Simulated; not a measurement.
# H3IrRu3: from a trial structure to a relaxed crystal

Theory: DFT PBE, scalar-relativistic, plane waves, PAW. Cutoff 420 eV, Γ-centred k mesh, Gaussian smearing, no spin polarisation in the final step.

The start puts H3IrRu3 on the sites of a reported Ca3PCl3 cell (Pm-3m, No. 221), with Ir in place of P, H in place of Ca, Ru in place of Cl, at a guessed volume.

```
CELL_PARAMETERS angstrom
4.20675 0.00000 0.00000
0.00000 4.20675 0.00000
0.00000 0.00000 4.20675
ATOMIC_POSITIONS crystal
H 0.50000 0.00000 0.00000
H 0.00000 0.50000 0.00000
H 0.00000 0.00000 0.50000
Ru 0.00000 0.50000 0.50000
Ru 0.50000 0.00000 0.50000
Ru 0.50000 0.50000 0.00000
Ir 0.00000 0.00000 0.00000
```

Cell and atoms relax at zero pressure; the relaxation can't lower the symmetry of the start. After a coarse first stage the cell is made exact in the group found at 0.06 Å.

Formation energies are uncorrected and refer to the elements' standard structures at the same level (H₂ as a molecule).

Task: Describe the relaxed structure.

Result: It keeps Pm-3m (No. 221). Conventional cell: a = 3.978 Å. H has 2 Ir at 1.99 Å and 4 Ru at 1.99 Å; Ru has 4 H at 1.99 Å; Ir has 6 H at 1.99 Å.

```cif
data_structure
_symmetry_space_group_name_H-M 'Pm-3m'
_symmetry_Int_Tables_number 221
_cell_length_a 3.9779
_cell_length_b 3.9779
_cell_length_c 3.9779
_cell_angle_alpha 90.000
_cell_angle_beta 90.000
_cell_angle_gamma 90.000
_cell_volume 62.95
loop_
_atom_site_label
_atom_site_type_symbol
_atom_site_symmetry_multiplicity
_atom_site_Wyckoff_symbol
_atom_site_fract_x
_atom_site_fract_y
_atom_site_fract_z
_atom_site_occupancy
H1 H 3 d 0.50000 0.00000 0.00000 1
Ru1 Ru 3 c 0.00000 0.50000 0.50000 1
Ir1 Ir 1 a 0.00000 0.00000 0.00000 1
```

Task: What are its volume, energy, density and gap?

Result: The volume per atom is 8.99 Å³ and the density is 13.15 g/cm³. The energy over the elements is 0.21 eV/atom and the gap on the 10×10×10 mesh is 0 eV (a metal).

The final run used a 10×10×10 mesh on its 7-atom cell and 0.10 eV smearing. The k mesh leaves about 4 meV/atom of noise in metals. Spin–orbit coupling is left out. A structure relaxed within its symmetry needn't be a true minimum.

Cost: 3 runs of about 0.79 core-minutes in all, on Arm Neoverse V1 (shared hosts).